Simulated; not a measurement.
## Ca2Si (antifluorite): gap against strain (epitaxial in the xy plane)

Ca2Si (antifluorite), relaxed with r2SCAN, then strained (epitaxial in the xy plane; changes of length per length, axes as in the cell below) with the atoms relaxed again within the symmetry that is left. Space group Fm-3m (No. 225), cubic; conventional cell a = 7.159 Å, 30.58 Å³ an atom. Si is surrounded by 8 Ca at 3.10 Å; Ca is surrounded by 4 Si at 3.10 Å. (Calculated; spin-unpolarised; the phase may be known or hypothetical.)

```yaml
crystal:
  lattice:
    - [0.00000, 3.57971, 3.57971]
    - [3.57971, 0.00000, 3.57971]
    - [3.57971, 3.57971, 0.00000]
  atoms:
    - { symbol: Si, position: [0.00000, 0.00000, 0.00000] }
    - { symbol: Ca, position: [0.25000, 0.25000, 0.25000] }
    - { symbol: Ca, position: [0.75000, 0.75000, 0.75000] }
```

Gaps are the least over each mesh (r2SCAN 6×6×6, HSE06 4×4×4 when unstrained) and the special points, which keep their unstrained names; stress is the change from the unstrained cell, compression positive.

```csv
strain (%),free normal strain (%),"gap, r2SCAN (eV)","gap, HSE06 (eV)","edges, HSE06","in-plane stress, r2SCAN (GPa)","energy rise, r2SCAN (meV/atom)"
-3.0,+1.09,0.525,0.786,U → X,+3.20,17.7
0.0,0.00,0.778,1.030,L → X,0.00,0.0
+3.02,-0.87,0.742,0.946,L → X,-2.72,16.3
```

Question: Estimate the row for a strain of -0.94 %.

Answer:
```csv
strain (%),free normal strain (%),"gap, r2SCAN (eV)","gap, HSE06 (eV)","edges, HSE06","in-plane stress, r2SCAN (GPa)","energy rise, r2SCAN (meV/atom)"
-0.94,+0.32,0.706,0.959,U → X,+0.95,1.7
```

With HSE06 the edges change from U → X (indirect) to L → X (indirect) between -0.94 and 0.0 %. With r2SCAN the edges change from X (direct) to U → X (indirect) between -3.0 and -0.94 %. With r2SCAN the edges change from U → X (indirect) to X (direct) between 0.0 and +3.02 %.

The meshes of the hybrids are coarse, so their gaps aren't converged to the digits shown.

Wall times with 3 atoms in the input: r2SCAN single point (4 runs), 2.5 to 15 s each; HSE06 single point (4 runs), 23 s to 3.2 min each. They ran on 2 to 4 threads of Arm Neoverse N1 (where recorded). Launch command of the longest: `dft run input.yaml --threads 2 --pin off --max-ram 2211MiB --backend cpu --events-out ev --progress --plain --runs-dir out`. The times give a sense of scale, and aren't a controlled comparison. Some hosts were shared, so the times are rough. The program was a development build.
